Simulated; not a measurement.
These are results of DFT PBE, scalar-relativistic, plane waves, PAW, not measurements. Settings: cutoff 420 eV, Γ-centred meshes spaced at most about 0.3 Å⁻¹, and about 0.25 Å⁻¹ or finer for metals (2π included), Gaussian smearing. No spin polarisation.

Each guess is relaxed in cell and atoms at zero pressure, on a coarse mesh first where it starts far from rest and then on a converged one. The steps can't lower the symmetry of the start, but it can rise. Energies are static (0 K, no zero-point motion).

Two unrelaxed guesses for In₃As:

A.

```cif
data_structure
_symmetry_space_group_name_H-M 'I4/mmm'
_symmetry_Int_Tables_number 139
_cell_length_a 6.0687
_cell_length_b 6.0687
_cell_length_c 6.2820
_cell_angle_alpha 90.000
_cell_angle_beta 90.000
_cell_angle_gamma 90.000
_cell_volume 231.36
loop_
_atom_site_label
_atom_site_type_symbol
_atom_site_symmetry_multiplicity
_atom_site_Wyckoff_symbol
_atom_site_fract_x
_atom_site_fract_y
_atom_site_fract_z
_atom_site_occupancy
In1 In 2 b 0.00000 0.00000 0.50000 1
In2 In 4 d 0.00000 0.50000 0.25000 1
As1 As 2 a 0.00000 0.00000 0.00000 1
```

B.

```cif
data_structure
_symmetry_space_group_name_H-M 'Im-3m'
_symmetry_Int_Tables_number 229
_cell_length_a 6.1316
_cell_length_b 6.1316
_cell_length_c 6.1316
_cell_angle_alpha 90.000
_cell_angle_beta 90.000
_cell_angle_gamma 90.000
_cell_volume 230.52
loop_
_atom_site_label
_atom_site_type_symbol
_atom_site_symmetry_multiplicity
_atom_site_Wyckoff_symbol
_atom_site_fract_x
_atom_site_fract_y
_atom_site_fract_z
_atom_site_occupancy
In1 In 6 b 0.50000 0.00000 0.00000 1
As1 As 2 a 0.00000 0.00000 0.00000 1
```

Question: Which guess leads to the lower structure, and by how much?

Answer: A ends lower, by 16 meV/atom. A: I4/mmm at 28.9 Å³/atom → I4/mmm at 25.6 Å³/atom; B: Im-3m at 28.8 Å³/atom → Im-3m at 26.7 Å³/atom. Counting In atoms around As (those within 1.25 times the shortest such distance or 1.15 times the sum of covalent radii; a plus sign parts nearer from farther groups; the shortest distance is added where it is long for a bond), the end of A has As 10+4 from 3.2 Å and the end of B has As 6. End of A. Conventional cell: a = 5.556 Å, c = 6.639 Å. In on a site of symmetry 4/mmm has 8 In at 3.24 Å, 2 As at 3.32 Å and 4 As at 3.93 Å; In on a site of symmetry -4m2 has 4 As at 3.24 Å, 6 In at 3.24–3.32 Å and 4 In at 3.93 Å; As is surrounded by 10 In at 3.24–3.32 Å and 4 In at 3.93 Å. End of B. Conventional cell: a = 5.977 Å. Around In lie 2 As at 2.99 Å and 4 In at 2.99 Å; As has 6 In at 2.99 Å.

Ends held by symmetry can be saddle points. Neither end is the lowest form computed: that has the Ni3Sn (D0_19) type, space group P6_3/mmc (No. 194) and lies 38 meV/atom below the better end. Even the lowest of the cells shown lies +0.09 eV/atom against the elements. The k mesh leaves some 4 meV/atom of noise in the energy of each metallic cell. Some candidate types were left out of the draw beforehand, so a known form may be missing.
